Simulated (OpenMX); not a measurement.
# Pt in OpenMX: further runs

Runs on Pt. Level: PBE. Tasks: band structure.

All numbers are computed with OpenMX 3.8.5; they aren't measurements. Logs are shortened: lines on timing, memory, paths and dates and some standing lists are left out, and cuts for length are marked.

## (1) The sheet as given

The cell holds a sheet with vacuum, 1 atom: a = 2.523 Å, b = 2.523 Å, c = 23.800 Å, α = 90.00°, β = 90.00°, γ = 90.00°.

The cell was built by a generator and needn't be a form met in nature.

## (2) Band structure, PBE, non-collinear spin, zero start

Pt.dat

```
System.CurrrentDirectory             ./
System.Name                          Pt
DATA.PATH                            ./DFT_DATA13
level.of.stdout                      1
level.of.fileout                     1
Species.Number                       1
<Definition.of.Atomic.Species
  Pt  Pt7.0-s3p2d2f1         Pt_PBE13
Definition.of.Atomic.Species>

Atoms.Number                         1
Atoms.SpeciesAndCoordinates.Unit     FRAC
<Atoms.SpeciesAndCoordinates
    1  Pt    0.0000000000    0.0000000000    0.2941200000   8.000  8.000     0.00    0.00    0.00    0.00  0  off
Atoms.SpeciesAndCoordinates>

Atoms.UnitVectors.Unit               Ang
<Atoms.UnitVectors
     2.5230800000    0.0000000000    0.0000000000
     0.0000000000    2.5230800000    0.0000000000
     0.0000000000    0.0000000000   23.8000000000
Atoms.UnitVectors>

scf.XcType                           GGA-PBE
scf.SpinPolarization                 nc
scf.ElectronicTemperature            580.226
scf.energycutoff                     400.0
scf.maxIter                          100
scf.EigenvalueSolver                 band
scf.Kgrid                            7 7 1
scf.Mixing.Type                      rmm-diisk
scf.Init.Mixing.Weight               0.05
scf.Min.Mixing.Weight                0.001
scf.Max.Mixing.Weight                0.3
scf.Mixing.History                   25
scf.Mixing.StartPulay                8
scf.criterion                        1.0e-7
MD.Type                              nomd
Band.dispersion                      on
Band.Nkpath                          3
<Band.kpath
   18   0.000000  0.000000  0.000000    0.000000  0.500000  0.000000  G X
   18   0.000000  0.500000  0.000000    0.500000  0.500000  0.000000  X M
   25   0.500000  0.500000  0.000000    0.000000  0.000000  0.000000  M G
Band.kpath>
```

Potentials or basis: OpenMX 2013 PBE set, Pt7.0-s3p2d2f1, grid cutoff 400 Ry.

The run is started by

```console
$ openmx Pt.dat -nt 1 > Pt.std
```

Pt.out:

```text
Required cutoff energy (Ryd) for 3D-grids = 400.0000
      Used cutoff energy (Ryd) for 3D-grids = 390.7352, 390.7352, 404.6999
  Num. of grids of a-, b-, and c-axes = 30, 30, 288

  Num.Grid1.    30
  Num.Grid2.    30
  Num.Grid3.   288

  Cell_Volume =   1022.434525858821 (Bohr^3)
  GridVol     =      0.003944577646 (Bohr^3)
  Cell vectors (bohr) of the grid cell (gtv)
    gtv_a =  0.158930994909,  0.000000000000,  0.000000000000
    gtv_b =  0.000000000000,  0.158930994909,  0.000000000000
    gtv_c =  0.000000000000,  0.000000000000,  0.156164856001
    |gtv_a| =  0.158930994909
    |gtv_b| =  0.158930994909
    |gtv_c| =  0.156164856001

***********************************************************

***********************************************************
                  SCF history at MD= 1
***********************************************************

   SCF=   1  NormRD=  1.000000000000  Uele= -14.961236917360
   SCF=   2  NormRD=  1.922899417506  Uele= -15.107833502082
   SCF=   3  NormRD=  1.893726460106  Uele= -15.120909692158
   SCF=   4  NormRD=  0.964015159544  Uele= -15.485077358640
   SCF=   5  NormRD=  0.530150947762  Uele= -15.658759161529
   SCF=   6  NormRD=  0.331467054775  Uele= -15.742921971455
   SCF=   7  NormRD=  0.217515136560  Uele= -15.790745997522
   SCF=   8  NormRD=  0.084827396082  Uele= -15.820160723877
   SCF=   9  NormRD=  0.008372158026  Uele= -15.919639577242
   SCF=  10  NormRD=  0.002431431360  Uele= -15.952315981623
   SCF=  11  NormRD=  0.000334802747  Uele= -15.954099056004
   SCF=  12  NormRD=  0.000177378550  Uele= -15.954661935862
   SCF=  13  NormRD=  0.000146576240  Uele= -15.954685562475
   SCF=  14  NormRD=  0.000002298861  Uele= -15.954709223778
   SCF=  15  NormRD=  0.000000230985  Uele= -15.954709030134
   SCF=  16  NormRD=  0.000000033516  Uele= -15.954709238693
   SCF=  17  NormRD=  0.000000006280  Uele= -15.954709240086

***********************************************************
        Total energy (Hartree) at MD = 1
***********************************************************

  Uele.        -15.954709240086

  Ukin.         34.093283666042
  UH0.        -447.117067708725
  UH1.           0.010154293079
  Una.         -21.450604649442
  Unl.         -14.105042650949
  Uxc0.         -6.966847831316
  Uxc1.         -6.966847831316
  Ucore.       371.021551577242
  Uhub.          0.000000000000
  Ucs.           0.000000000000
  Uzs.           0.000000000000
  Uzo.           0.000000000000
  Uef.           0.000000000000
  UvdW           0.000000000000
  Utot.        -91.481421135385

  Note:
[... 19 lines left out ...]
  (see also PRB 72, 045121(2005) for the energy contributions)

  Chemical potential (Hartree)      -0.218980352778

***********************************************************
           Eigenvalues (Hartree) of SCF KS-eq.
***********************************************************

   Chemical Potential (Hatree) =  -0.21898035277758
   Number of States            =  16.00000000000005
   Eigenvalues

   kloop=0
   k1=  -0.42857 k2=  -0.42857 k3=   0.00000

    1   -2.15612713200043
    2   -2.15612713200043
    3   -2.15610955112943
    4   -2.15610955112943
    5   -2.11553267611509
    6   -2.11553267611509
[... 22 lines left out ...]
   29    0.53198500550258
   30    0.53198500550258
   [... 22 higher levels ...]

   kloop=1
   k1=  -0.42857 k2=  -0.28572 k3=   0.00000

    1   -2.15683227336237
    2   -2.15683227336237
    3   -2.14810529149948
    4   -2.14810529149948
    5   -2.11606986065469
    6   -2.11606986065469
[... 22 lines left out ...]
   29    0.57867746886868
   30    0.57867746886868
   [... 22 higher levels ...]

   [... 22 further k-points ...]

   kloop=24
   k1=   0.00000 k2=  -0.00000 k3=   0.00000

    1   -2.13554006727636
    2   -2.13554006727636
    3   -2.13554006727288
    4   -2.13554006727288
    5   -2.12028080624443
    6   -2.12028080624443
[... 22 lines left out ...]
   29    0.60819796007432
   30    0.60819796007432
   [... 22 higher levels ...]

   [... 23 further k-points ...]

   kloop=48
   k1=   0.42857 k2=   0.42857 k3=   0.00000

    1   -2.15612713200043
    2   -2.15612713200043
    3   -2.15610955112943
    4   -2.15610955112943
    5   -2.11553267611509
    6   -2.11553267611509
[... 22 lines left out ...]
   29    0.53198500550258
   30    0.53198500550258
   [... 22 higher levels ...]

***********************************************************
                   Mulliken populations
***********************************************************

   Total spin moment (muB)   0.000000000   Angles (Deg) 90.000000000   0.000000000

               Up       Down      Sum      Diff        theta      phi
    1   Pt   8.00000  8.00000  16.00000   0.00000    90.00000  178.50040

 Sum of MulP: up   =     8.00000 down          =     8.00000
              total=    16.00000 ideal(neutral)=    16.00000

  Decomposed Mulliken populations

    1   Pt          Up spin      Down spin     Sum           Diff           Angles(Deg)
            multiple
  s           0    0.454646235  0.454646235   0.909292469   0.000000000    90.0000    0.0000
   sum over m      0.454646235  0.454646235   0.909292469   0.000000000
  s           1   -0.000420702 -0.000420702  -0.000841404   0.000000000    90.0000    0.0000
   sum over m     -0.000420702 -0.000420702  -0.000841404   0.000000000
  s           2   -0.000635124 -0.000635124  -0.001270248   0.000000000    90.0000    0.0000
   sum over m     -0.000635124 -0.000635124  -0.001270248   0.000000000
   sum over m+mul  0.453590409  0.453590409   0.907180817   0.000000000
  px          0    0.996831515  0.996831515   1.993663030   0.000000000    90.0000    0.0000
  py          0    0.996831515  0.996831515   1.993663030   0.000000000    90.0000    0.0000
  pz          0    0.998916669  0.998916669   1.997833339   0.000000000    90.0000    0.0000
   sum over m      2.992579699  2.992579699   5.985159399   0.000000000
  px          1    0.078312478  0.078312478   0.156624955   0.000000000    90.0000    0.0000
  py          1    0.078312478  0.078312478   0.156624955   0.000000000    90.0000    0.0000
  pz          1    0.036725567  0.036725567   0.073451134   0.000000000    90.0000    0.0000
   sum over m      0.193350522  0.193350522   0.386701044   0.000000000
   sum over m+mul  3.185930221  3.185930221   6.371860443   0.000000000
  d3z^2-r^2   0    0.966207873  0.966207873   1.932415747   0.000000000    90.0000    0.0000
  dx^2-y^2    0    0.807280582  0.807280582   1.614561164   0.000000000    90.0000    0.0000
  dxy         0    0.849497822  0.849497822   1.698995645   0.000000000    90.0000    0.0000
  dxz         0    0.850737115  0.850737115   1.701474230   0.000000000    90.0000    0.0000
  dyz         0    0.850737115  0.850737115   1.701474230   0.000000000    90.0000    0.0000
   sum over m      4.324460508  4.324460508   8.648921015   0.000000000
  d3z^2-r^2   1   -0.003364723 -0.003364723  -0.006729446   0.000000000    90.0000    0.0000
  dx^2-y^2    1   -0.005564391 -0.005564391  -0.011128782   0.000000000    90.0000    0.0000
  dxy         1   -0.000396675 -0.000396675  -0.000793349   0.000000000    90.0000    0.0000
  dxz         1    0.001545246  0.001545246   0.003090491   0.000000000    90.0000    0.0000
  dyz         1    0.001545246  0.001545246   0.003090491   0.000000000    90.0000    0.0000
   sum over m     -0.006235297 -0.006235297  -0.012470594   0.000000000
   sum over m+mul  4.318225211  4.318225211   8.636450422   0.000000000
  f5z^2-3r^2  0    0.004583664  0.004583664   0.009167328   0.000000000    90.0000    0.0000
  f5xz^2-xr^2 0    0.003318190  0.003318190   0.006636381   0.000000000    90.0000    0.0000
  f5yz^2-yr^2 0    0.003318190  0.003318190   0.006636381   0.000000000    90.0000    0.0000
  fzx^2-zy^2  0    0.007841917  0.007841917   0.015683835   0.000000000    90.0000    0.0000
  fxyz        0    0.003329074  0.003329074   0.006658148   0.000000000    90.0000    0.0000
  fx^3-3*xy^2 0    0.009931562  0.009931562   0.019863123   0.000000000    90.0000    0.0000
  f3yx^2-y^3  0    0.009931562  0.009931562   0.019863123   0.000000000    90.0000    0.0000
   sum over m      0.042254159  0.042254159   0.084508318   0.000000000
   sum over m+mul  0.042254159  0.042254159   0.084508318   0.000000000

***********************************************************
                     Orbital moments
***********************************************************

   Total Orbital Moment (muB)   0.000000000   Angles  (Deg) 120.781940418  44.963181862

          Orbital moment (muB)   theta (Deg)  phi (Deg)
    1   Pt   0.00000           120.78194   44.96318

  Decomposed Orbital Moments

    1   Pt         Orbital Moment(muB)    Angles (Deg)
            multiple
  s           0    0.000000000           90.0000    0.0000
   sum over m      0.000000000           90.0000    0.0000
  s           1    0.000000000           90.0000    0.0000
   sum over m      0.000000000           90.0000    0.0000
  s           2    0.000000000           90.0000    0.0000
   sum over m      0.000000000           90.0000    0.0000
  px          0    0.000000000           91.7850   90.0000
  py          0    0.000000000           91.7188    0.0000
  pz          0    0.000000000           89.9919   45.0849
   sum over m      0.000000000           91.2350   45.0849
  px          1    0.000000000           89.9849  270.0000
  py          1    0.000000000           89.9825  180.0000
  pz          1    0.000000000           89.9997  224.9988
   sum over m      0.000000000           89.9883  224.9988
  d3z^2-r^2   0    0.000000000           89.9999   45.0030
  dx^2-y^2    0    0.000000000           89.8591   44.9988
  dxy         0    0.000000000           89.8654   44.9952
  dxz         0    0.000000000           93.2735   57.9712
  dyz         0    0.000000000           93.2727   32.0250
   sum over m      0.000000000           91.6289   44.9985
  d3z^2-r^2   1    0.000000000           90.0000  225.0018
  dx^2-y^2    1    0.000000000           90.0112  225.0031
  dxy         1    0.000000000           90.0083  225.0025
  dxz         1    0.000000000           90.1005  241.0756
  dyz         1    0.000000000           90.1005  208.9285
   sum over m      0.000000000           90.0553  225.0024
  f5z^2-3r^2  0    0.000000000           89.9985  224.9975
  f5xz^2-xr^2 0    0.000000000           89.9874  266.8237
  f5yz^2-yr^2 0    0.000000000           89.9870  183.1773
  fzx^2-zy^2  0    0.000000000           90.0249  224.9947
  fxyz        0    0.000000000           90.1017   44.9913
  fx^3-3*xy^2 0    0.000000000           91.0735   11.5092
  f3yx^2-y^3  0    0.000000000           91.0939   78.5173
   sum over m      0.000000000           90.1559  224.9966

***********************************************************
       xyz-coordinates (Ang) and forces (Hartree/Bohr)
***********************************************************

<coordinates.forces
  1
    1    Pt     0.00000   0.00000   7.00006  -0.000000000001  0.000000000000  0.000516249773
coordinates.forces>

***********************************************************
       Fractional coordinates of the final structure
***********************************************************

     1     Pt     0.00000000000000   0.00000000000000   0.29412000000000
```

It took 37 s on 1 thread of AMD EPYC 9R45 (Zen 5), shared host; peak memory 1.3 GiB.

Results:

```
Free energy             : -2489.3464 eV
Band gap along the path : none (metal or under the smearing width)
Net moment              : 0.00 μB per cell
```

Levels at the corners of the path, in eV from the Fermi level:
```
point  band 14  band 15  band 16  band 17  band 18  band 19
    Γ    -0.01    -0.01    -0.01     0.84     0.84     2.56
    X    -0.77     0.38     0.38     1.92     1.92     6.31
    M    -0.07     2.78     2.78     7.91     7.91     7.91
    Γ    -0.01    -0.01    -0.01     0.84     0.84     2.56
```

Caveat: no basis functions reach into the vacuum, so the work function isn't listed; spin-orbit coupling is left out, which moves the levels of the heavy elements; the basis of atomic orbitals isn't converged, which shifts pressures, moduli and gaps.

## (3) Band structure, PBE, non-collinear spin, zero start, spin-orbit coupling

Changes to Pt.dat since step 2:

```diff
@@ -25,2 +25,3 @@
 scf.SpinPolarization                 nc
+scf.SpinOrbit.Coupling               on
 scf.ElectronicTemperature            580.226
```

Potentials or basis: OpenMX 2013 PBE set, Pt7.0-s3p2d2f1, grid cutoff 400 Ry.

The run is started by

```console
$ openmx Pt.dat -nt 1 > Pt.std
```

Pt.out:

```text
Required cutoff energy (Ryd) for 3D-grids = 400.0000
      Used cutoff energy (Ryd) for 3D-grids = 390.7352, 390.7352, 404.6999
  Num. of grids of a-, b-, and c-axes = 30, 30, 288

  Num.Grid1.    30
  Num.Grid2.    30
  Num.Grid3.   288

  Cell_Volume =   1022.434525858821 (Bohr^3)
  GridVol     =      0.003944577646 (Bohr^3)
  Cell vectors (bohr) of the grid cell (gtv)
    gtv_a =  0.158930994909,  0.000000000000,  0.000000000000
    gtv_b =  0.000000000000,  0.158930994909,  0.000000000000
    gtv_c =  0.000000000000,  0.000000000000,  0.156164856001
    |gtv_a| =  0.158930994909
    |gtv_b| =  0.158930994909
    |gtv_c| =  0.156164856001

***********************************************************

***********************************************************
                  SCF history at MD= 1
***********************************************************
[... 300 lines left out ...]
  dx^2-y^2    0    0.000000000          169.8670   45.3214
  dxy         0    0.000000000          100.4547   44.9746
  dxz         0    0.000000000           90.5717  -63.3773
  dyz         0    0.000000000           90.5713  153.4223
   sum over m      0.000000000          101.3588  224.9635
  d3z^2-r^2   1    0.000000000           89.9999   45.4438
  dx^2-y^2    1    0.000000000          133.3743   44.6833
  dxy         1    0.000000000          111.3652   44.8229
  dxz         1    0.000000000           89.7290   33.7633
  dyz         1    0.000000000           89.7279   56.0492
   sum over m      0.000000000          103.0458   44.8838
  f5z^2-3r^2  0    0.000000000           89.9997  224.7049
  f5xz^2-xr^2 0    0.000000000           92.1359  257.9406
  f5yz^2-yr^2 0    0.000000000           92.0892  191.6670
  fzx^2-zy^2  0    0.000000000           88.6247   44.7568
  fxyz        0    0.000000000           89.0512  224.8426
  fx^3-3*xy^2 0    0.000000000          161.8467  148.2123
  f3yx^2-y^3  0    0.000000000          161.7389  -57.2496
   sum over m      0.000000000          144.2703  224.7745

***********************************************************
       xyz-coordinates (Ang) and forces (Hartree/Bohr)
***********************************************************

<coordinates.forces
  1
    1    Pt     0.00000   0.00000   7.00006   0.000000000158  0.000000000162  0.000516548023
coordinates.forces>

***********************************************************
       Fractional coordinates of the final structure
***********************************************************

     1     Pt     0.00000000000000   0.00000000000000   0.29412000000000
```

Wall time 39 s (1 thread of AMD EPYC 9R45 (Zen 5), shared host); peak memory 1.3 GiB.

What came out:

- Band gap along the path: none (metal or under the smearing width)
- Net moment: 0.00 μB per cell

Levels at the corners of the path, in eV from the Fermi level:
| point | band 13 | band 14 | band 15 | band 16 | band 17 | band 18 | band 19 | band 20 |
| --- | --- | --- | --- | --- | --- | --- | --- | --- |
| Γ | -0.17 | -0.17 | 0.08 | 0.08 | 1.12 | 1.12 | 2.52 | 2.52 |
| X | -0.85 | -0.85 | 0.56 | 0.56 | 1.86 | 1.86 | 6.34 | 6.34 |
| M | 0.02 | 0.02 | 2.80 | 2.80 | 6.74 | 6.74 | 8.95 | 8.95 |
| Γ | -0.17 | -0.17 | 0.08 | 0.08 | 1.12 | 1.12 | 2.52 | 2.52 |

Caveat: no basis functions reach into the vacuum, so the work function isn't listed; total energies with and without spin-orbit coupling shouldn't be compared in this program; the basis of atomic orbitals isn't converged, which shifts pressures, moduli and gaps.
